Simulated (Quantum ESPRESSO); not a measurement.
Here is a Quantum ESPRESSO 7.5 calculation.

pw.in

```
&CONTROL
  calculation = 'scf'
  prefix = 'pwscf'
  outdir = './tmp'
  pseudo_dir = './pseudo'
  tprnfor = .true.
  tstress = .true.
  disk_io = 'low'
/
&SYSTEM
  ibrav = 0
  nat = 3
  ntyp = 2
  ecutwfc = 90
  nbnd = 14
  input_dft = 'blyp'
  occupations = 'smearing'
  smearing = 'mp'
  degauss = 0.00999582
  tot_charge = -0.1
/
&ELECTRONS
  conv_thr = 6d-10
  electron_maxstep = 120
  mixing_beta = 0.5
  mixing_mode = 'TF'
/
ATOMIC_SPECIES
Si    28.0850 Si.upf
S     32.0600 S.upf
CELL_PARAMETERS bohr
   6.3975950216    0.0000000000    0.0000000000
  -3.1987975013    5.5404798045    0.0000000000
   0.0000000000    0.0000000000   11.6591466958
ATOMIC_POSITIONS bohr
Si     0.0000000000    0.0000000000    0.0000000000
S     -0.0000000257    3.6936532215    2.8741243505
S      3.1987975459    1.8468265830    8.7850223453
K_POINTS automatic
9 9 5 1 1 1
```

nscf.in

```
&CONTROL
  calculation = 'nscf'
  prefix = 'pwscf'
  outdir = './tmp'
  pseudo_dir = './pseudo'
  disk_io = 'low'
/
&SYSTEM
  ibrav = 0
  nat = 3
  ntyp = 2
  ecutwfc = 90
  nbnd = 14
  input_dft = 'blyp'
  occupations = 'tetrahedra_opt'
  tot_charge = -0.1
/
&ELECTRONS
  conv_thr = 1d-08
  electron_maxstep = 120
  mixing_beta = 0.5
  mixing_mode = 'TF'
/
ATOMIC_SPECIES
Si    28.0850 Si.upf
S     32.0600 S.upf
CELL_PARAMETERS bohr
   6.3975950216    0.0000000000    0.0000000000
  -3.1987975013    5.5404798045    0.0000000000
   0.0000000000    0.0000000000   11.6591466958
ATOMIC_POSITIONS bohr
Si     0.0000000000    0.0000000000    0.0000000000
S     -0.0000000257    3.6936532215    2.8741243505
S      3.1987975459    1.8468265830    8.7850223453
K_POINTS automatic
14 14 8 0 0 0
```

Contents of projwfc.in:

```
&PROJWFC
  prefix = 'pwscf'
  outdir = './tmp'
  filpdos = 'p'
  Emin = -8
  Emax = 17
  DeltaE = 0.05
/
```

Potentials or basis: PseudoDojo 0.4 SR PBE stringent.

Command:

```bash
$ OMP_NUM_THREADS=1 pw.x -in pw.in > pw.out
$ OMP_NUM_THREADS=1 pw.x -in nscf.in > nscf.out
$ OMP_NUM_THREADS=1 projwfc.x -in projwfc.in > projwfc.out
```

**Question.** Predict the Loewdin charges.

**Answer.** Si +0.56; S -0.24 e.

**Question.** Predict the largest force.

**Answer.** 2.308 eV/Å.

Forces in eV/Å, atoms in the order of the input:
```
Si   0.000  0.000  0.000
S    0.000  0.000 -2.308
S    0.000  0.000  2.308
```

Caveat: the cell carries a net charge on a neutralising background, which shifts energy and pressure; the potentials were made for another functional, which shifts forces and pressure.

Run time: the Quantum ESPRESSO run behind this (3 atoms in its input) took 3.5 min on one thread of Intel Xeon Platinum 8488C (Sapphire Rapids). The host was shared, so the time is rough.
